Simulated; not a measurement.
**Computed properties of ZrGe3O8 (monoclinic HfO2 sites, P2)**

All numbers come from an electronic-structure code. The cell comes from a prototype generator: it can be a known phase or a hypothetical one. No magnetic order is allowed.

The cell is ZrGe3O8 on the sites of monoclinic HfO2 (relaxed group P2); cell and atoms were relaxed with r2SCAN. The symmetry is P2 (No. 3, monoclinic); a = 4.564 Å, b = 5.336 Å, c = 4.895 Å, β = 93.5° in the conventional setting, 9.92 Å³ an atom. Zr is surrounded by 6 O at 2.02–2.22 Å; Ge is surrounded by 6 O at 1.82–1.99 Å; Ge is surrounded by 6 O at 1.89–1.97 Å; Ge is surrounded by 6 O at 1.82–2.01 Å; O is surrounded by 2 Ge at 1.82–1.91 Å and 1 Zr at 2.02 Å; O is surrounded by 2 Ge at 1.87–1.97 Å and 1 Zr at 2.05 Å; O is surrounded by 3 Ge at 1.93–2.01 Å; O is surrounded by 2 Ge at 1.82–1.89 Å and 1 Zr at 2.22 Å.

```
Zr Ge O
1.0
     4.87682    0.14376    0.39669
     0.14499    4.56151    0.01759
    -0.43253   -0.00666    5.31876
Zr Ge O
1 3 8
Cartesian
  0.9874 2.3120 3.8501
  3.4395 4.6637 4.7802
  3.5880 2.3864 2.0543
  1.1457 0.0348 1.0033
  1.8810 3.7377 4.9635
  2.7170 1.2921 3.4378
  2.7443 1.2264 0.7647
  2.0028 3.4075 2.2022
  0.2518 1.2208 2.0570
  4.6286 3.5494 0.9209
  4.2237 3.4770 3.5632
  -0.0741 0.8838 4.8010
```

Band edges at fixed r2SCAN geometry:

| level | k mesh | gap (eV) | kind | edges | least direct gap (eV) |
| --- | --- | --- | --- | --- | --- |
| PBE+SOC | 6×6×6 | 2.89 | indirect | (0.062, 0.198, 0) → Γ | 2.90 |
| r2SCAN | 6×6×6 | 3.55 | indirect | (0.062, 0.198, 0) → Γ | 3.55 |
| HSE06 | 4×4×4 | 4.68 | indirect | (0.062, 0.198, 0) → Γ | 4.68 |
| PBE0 | 4×4×4 | 5.42 | indirect | (0.062, 0.198, 0) → Γ | 5.42 |

Wave cutoffs: 420 eV, 500 eV (r2SCAN).
Points off the special ones are mesh points or PBE's searched band edges, reused at the other levels. PBE's own run along the path (2.90 eV) came before the search for the edges and missed one, so it isn't listed.

HSE06 gives an indirect gap of 4.681 eV, from k = (0.062, 0.198, 0) to Γ; the least direct gap is 4.684 eV at Γ. Least and direct gap differ so little that the kind isn't settled.

Direct and least gap lie within 0.04 eV at some levels, so the kind of gap isn't settled.

Only the levels marked +SOC include spin-orbit coupling.

Coordinates of k points refer to the reciprocal vectors of the primitive cell of the runs.

The meshes of the hybrids are coarse, so their gaps aren't converged to the digits shown.

Timing: 7 timed runs behind this (inputs of 12 atoms) took 7.4 to 99 s of wall time each (median 28 s), on one NVIDIA H100 GPU, with 2 threads of AMD EPYC 7R13 (Zen 3). Of these: PBE band structure, 7.4 s; r2SCAN single point, 14 s; r2SCAN relaxation, 28 s; HSE06 single point, 91 s; PBE0 single point, 96 s; PBE relaxation, 99 s. This isn't a like-for-like benchmark. The hosts were shared, so the times are rough. The program was a development build.
